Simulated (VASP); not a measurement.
# PdS (Fm-3m) in VASP: a series of runs, part 2 of 2

VASP 6.6.1. The steps go on from the part before.

## 3. Electric field gradients, PBE (volume scaled by 1.03, PAW files)

Input file INCAR:

```
ALGO = Normal
EDIFF = 1E-8
ENCUT = 520
GGA = PE
ISIF = 2
ISMEAR = -1
LASPH = T
LCHARG = F
LEFG = T
LREAL = F
LWAVE = F
NBANDS = 15
NELM = 100
PREC = Accurate
SIGMA = 0.08
```

Input file KPOINTS:

```
k-points
0
Gamma
  12 12 12
```

Input file POSCAR:

```
PdS
1.0
    0.0000000000      2.5515591621      2.5515591621
    2.5515591621      0.0000000000      2.5515591621
    2.5515591621      2.5515591621      0.0000000000
Pd S
1 1
Direct
    0.0000000000      0.0000000000      0.0000000000
    0.5000000000      0.5000000000      0.5000000000
```

Potentials or basis: VASP PAW PBE potentials, release 64 (Pd, S).

The run is started by

```bash
cat potpaw_PBE.64/Pd/POTCAR potpaw_PBE.64/S/POTCAR > POTCAR
mpirun -np 1 vasp_std > vasp.out
```

OUTCAR:

```text
EDIFF = 1E-8
   ENCUT = 520
   GGA = PE
   ISIF = 2
   ISMEAR = -1
   LASPH = T
   LREAL = F
   NELM = 100
   PREC = Accurate

 ion  position               nearest neighbor table
   1  0.000  0.000  0.000-   2 2.55   2 2.55   2 2.55   2 2.55   2 2.55   2 2.55
   2  0.500  0.500  0.500-   1 2.55   1 2.55   1 2.55   1 2.55   1 2.55   1 2.55

  LATTYP: Found a face centered cubic cell.
 ALAT       =     5.1031183242

  Lattice vectors:

 A1 = (   0.0000000000,   2.5515591621,   2.5515591621)
 A2 = (   2.5515591621,   0.0000000000,   2.5515591621)
 A3 = (   2.5515591621,   2.5515591621,   0.0000000000)

Analysis of symmetry for initial positions (statically):
=====================================================================
 Subroutine PRICEL returns:
 Original cell was already a primitive cell.

 Routine SETGRP: Setting up the symmetry group for a
 face centered cubic supercell.

 Subroutine GETGRP returns: Found 48 space group operations
[... 619 lines left out ...]
  volume of cell :       33.22
      direct lattice vectors                 reciprocal lattice vectors
     0.000000000  2.551559162  2.551559162    -0.195958615  0.195958615  0.195958615
     2.551559162  0.000000000  2.551559162     0.195958615 -0.195958615  0.195958615
     2.551559162  2.551559162  0.000000000     0.195958615  0.195958615 -0.195958615

 POSITION                                       TOTAL-FORCE (eV/Angst)
 -----------------------------------------------------------------------------------
      0.00000      0.00000      0.00000        -0.000000      0.000000     -0.000000
      2.55156      2.55156      2.55156         0.000000      0.000000      0.000000
 -----------------------------------------------------------------------------------
    total drift:                                0.000000      0.000000      0.000000

  FREE ENERGIE OF THE ION-ELECTRON SYSTEM (eV)
  ---------------------------------------------------
  free  energy   TOTEN  =        -9.6448956987 eV

  energy  without entropy=       -9.6186289625  energy(sigma->0) =       -9.63176233

 Electric field gradients (V/A^2)
---------------------------------------------------------------------
 ion       V_xx      V_yy      V_zz      V_xy      V_xz      V_yz
---------------------------------------------------------------------
   1      -0.000     0.000     0.000    -0.001    -0.001    -0.001
   2       0.000    -0.000    -0.000    -0.000    -0.000    -0.000
---------------------------------------------------------------------

 Electric field gradients after diagonalization (V/A^2)
 (convention: |V_zz| > |V_xx| > |V_yy|)
----------------------------------------------------------------------
 ion       V_xx      V_yy      V_zz     asymmetry (V_yy - V_xx)/ V_zz
----------------------------------------------------------------------
   1       0.001     0.001    -0.001       0.000
   2       0.000     0.000    -0.000       0.000
----------------------------------------------------------------------

           NMR quadrupolar parameters

 Cq : quadrupolar parameter    Cq=e*Q*V_zz/h
 eta: asymmetry parameters     (V_yy - V_xx)/ V_zz
 Q  : nuclear electric quadrupole moment in mb (millibarn)
----------------------------------------------------------------------
 ion       Cq(MHz)       eta       Q (mb)
----------------------------------------------------------------------
   1      -0.000       0.000       1.000
   2      -0.000       0.000       1.000
----------------------------------------------------------------------
```

Run time: 16 s. Hardware: 1 thread of Intel Xeon 6975P-C (Granite Rapids), shared host; peak memory 0.18 GiB.

Results:

```yaml
Free_energy: -9.6449 eV
Pressure: -3.5 GPa
Band_gap_on_the_k_mesh: none (metal or under the smearing width)
```

Electric field gradients, principal values (V/Å²):
```tsv
atom	Vxx	Vyy	Vzz
1 Pd	-0.001	0.001	0.001
2 S	0.000	0.000	0.000
```
